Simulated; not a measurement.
The calculation used an electronic-structure code, DFT PBE, scalar-relativistic, plane waves, PAW. All cells share a 420 eV cutoff and Γ-centred k meshes spaced at most about 0.3 Å⁻¹ (about 0.25 or finer for metals, 2π included). No spin polarisation.

All energies are static (0 K, no zero-point motion).

Compare these two cells of TiMoSe4, each relaxed at this level.

A.

```yaml
crystal:
  lattice:
    - [3.40746, 0.00000, 0.00000]
    - [-1.70373, 2.95095, 0.00000]
    - [0.00000, 0.00000, 14.53017]
  atoms:
    - { symbol: Ti, position: [0.00000, 0.00000, 0.00104] }
    - { symbol: Mo, position: [0.33333, 0.66667, 0.49897] }
    - { symbol: Se, position: [0.33333, 0.66667, 0.11157] }
    - { symbol: Se, position: [0.66667, 0.33333, 0.89049] }
    - { symbol: Se, position: [0.00000, 0.00000, 0.38613] }
    - { symbol: Se, position: [0.00000, 0.00000, 0.61181] }
```

B.

```yaml
crystal:
  lattice:
    - [5.90915, 0.00000, 0.00000]
    - [0.00000, 3.42544, 0.00000]
    - [-0.04454, 0.00000, 6.84768]
  atoms:
    - { symbol: Ti, position: [0.00000, 0.00000, 0.00000] }
    - { symbol: Mo, position: [0.50000, 0.50000, 0.00000] }
    - { symbol: Se, position: [0.66953, 0.00000, 0.23841] }
    - { symbol: Se, position: [0.33047, 0.00000, 0.76159] }
    - { symbol: Se, position: [0.83398, 0.50000, 0.76304] }
    - { symbol: Se, position: [0.16602, 0.50000, 0.23696] }
```

**Question.** Which is lower in energy, and by how much?

**Answer.** A is lower, by 123 meV/atom. A has space group P3m1 (No. 156), 24.4 Å³/atom and no gap on its mesh; B has space group P2/m (No. 10), 23.1 Å³/atom and no gap. In A, Ti has 6 Se at 2.54 Å; around Mo lie 6 Se at 2.56 Å; Se on its first site has 3 Ti at 2.54 Å; 3 more sites not described. In B, Ti has 6 Se at 2.55 Å, 4 Mo at 3.42 Å and 2 Ti at 3.43 Å; Mo is surrounded by 6 Se at 2.56–2.57 Å, 4 Ti at 3.42 Å and 2 Mo at 3.43 Å; Se on its first site is surrounded by 1 Ti at 2.55 Å and 2 Mo at 2.57 Å; 1 more site not described. Both come from invented guesses.

Weakly bound directions are ill-defined at this level, which has no dispersion term (P3m1, P2/m), and this can change margins and order among such cells. Cells relaxed within their symmetry can be saddle points.
